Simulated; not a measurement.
Two states of VO

```yaml
crystal:
  lattice:
    - [2.30758, 2.30758, 0.00000]
    - [-2.30758, 2.30758, 0.00000]
    - [0.00000, 0.00000, 4.61516]
  atoms:
    - { symbol: V, position: [0.00000, 0.00000, 0.00000] }
    - { symbol: V, position: [0.50000, 0.50000, 0.50000] }
    - { symbol: O, position: [0.50000, 0.00000, 0.25000] }
    - { symbol: O, position: [0.00000, 0.50000, 0.75000] }
```

Single point with PBE. Cutoff 420 eV, PAW datasets, 7×7×5 Γ-centred k mesh, fermi-dirac filling (width 0.1 eV).

State A: V1 down, V2 up (collinear spin). State B: V1 up, V2 up (collinear spin).

Question: Which state is lower, and how do they differ?

Answer: State A is lower by 7.5 meV an atom at zero smearing; in free energy at this smearing B lies +6.1 meV an atom from A. So small a gap isn't resolved on this mesh where a state is a metal.

| state | free energy (meV/atom) | largest moment in a small sphere (μB) | net moment (μB/cell) | gap on mesh (eV) | pressure (GPa) | largest force (eV/Å) |
| --- | --- | --- | --- | --- | --- | --- |
| A | 0.0 | 1.40 | 0.00 | metal | -6.0 | 0.00 |
| B | 6.1 | 1.46 | 4.07 | metal | -5.1 | 0.00 |

Origin: a known structure type with other elements, at an estimated volume, so it need not be a known compound. Caveats: semilocal functionals often miss the gap of such magnets.

Of two timed runs behind this (inputs of 4 atoms), the shorter took 82 s of wall time and the longer 93 s, on one thread (processor not recorded). The program was a development build.
